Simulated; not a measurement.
The computed numbers are results of PBE+U (U_eff = 4 eV on X's open shell), scalar-relativistic (collinear spin) in a plane-wave PAW code at 420 eV, Γ-centred 10×10×6 mesh, 0.05 eV Gaussian smearing. The datasets are the program's generated set soft_2.

A compound XCl2 has these computed properties.

* Space group: C2/m (No. 12)
* Conventional cell: a = 5.959 Å, b = 3.744 Å, c = 6.621 Å, α = 90.00°, β = 93.73°, γ = 90.00°
* Volume: 24.57 Å³/atom
* Band gap: 0.42 eV
* Smallest direct gap: 0.61 eV (over both spins)
* Magnetic state: ferromagnetic
* Site spin moments: X 0.52; Cl 0.18 μB
* Spin moment of the cell: 1.00 μB
* Bader charges: X 0.91; Cl -0.46 e

Sites: X on 2a, Cl on 4i.

Which element is X?
A. Ni
B. Zn
C. Cu
D. Ga

C. X is Cu, so the compound is CuCl2.

The Crystallography Open Database holds a cell of this formula and space group, from which this one stands far in volume, proportions or bonds. The database's entry of this formula in the relaxed cell's space group, C2/m, has axes of 3.300 × 6.635 × 6.904 Å and 21.92 Å³/atom (1993), the relaxed one 3.744 × 5.959 × 6.621 Å and 24.57.

With a Hubbard U or exact exchange the result depends on the state in which the open shell ends, and a lower one can't be excluded. Site moments are of spin, integrated over atomic spheres. The moments were started parallel, and the real magnetic order may be another.

Time and hardware: the run behind this (3 atoms in its input, 2 SCF iterations) needed 60 s on 2 threads of Arm Neoverse V2, with a peak memory of 1.6 GiB. Command: `dft run input.yaml --threads 2 --pin off --max-ram 2662MiB --backend cpu --events-out ev --progress --plain --runs-dir out`. The host was shared, and the program was a development build.
